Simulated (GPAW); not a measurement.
The system is ZrC.

```xyz
2
Lattice="0.0000 2.5455 2.5455 2.5455 0.0000 2.5455 2.5455 2.5455 0.0000" Properties=species:S:1:pos:R:3 pbc="T T T"
Zr    2.5455    2.5455    2.5455
C     3.8183    3.8183    3.8183
```

The cell was built by a generator and needn't be a form met in nature.

| Item | Value |
| --- | --- |
| Program | GPAW 26.7.0 |
| Task | relaxation of cell and atoms |
| Functional | AM05 |
| Potentials or basis | PAW data sets generated in the run's folder for this functional |
| Cutoff | 800 eV |
| Basis | pw |
| k mesh | 8 × 8 × 8 |
| Occupations | fermi-dirac, width 0.05 eV |
| Spin | no spin polarisation |

At the start: pressure -4.8 GPa; volume 16.49 Å³/atom.

**Question.** Where does the relaxation end?

**Answer.** Over 3 steps the energy falls by 7.6 meV/atom and the volume is 15.95 Å³/atom (-3.3 %); space group F-43m (No. 216, to 0.05 Å).

The path:
```tsv
step	energy change (eV)	largest force (eV/Å)	pressure (GPa)	volume (Å³)
1	0.0000	0.0000	-4.76	32.99
2	-0.0084	0.0000	-3.31	32.64
3	-0.0153	0.0000	0.10	31.90
```

Final structure:
```yaml
crystal:
  lattice:
    - [0.00000, 2.51715, 2.51715]
    - [2.51715, 0.00000, 2.51715]
    - [2.51715, 2.51715, 0.00000]
  atoms:
    - { symbol: Zr, position: [0.50000, 0.50000, 0.50000] }
    - { symbol: C, position: [0.75000, 0.75000, 0.75000] }
```

Caveat: the real-space grid changes only in steps as the cell moves.

The AM05 cell relaxation behind this (2 atoms in its input) took 51 s of wall time on one thread of Arm Neoverse V1. The host was shared, so the time is rough.
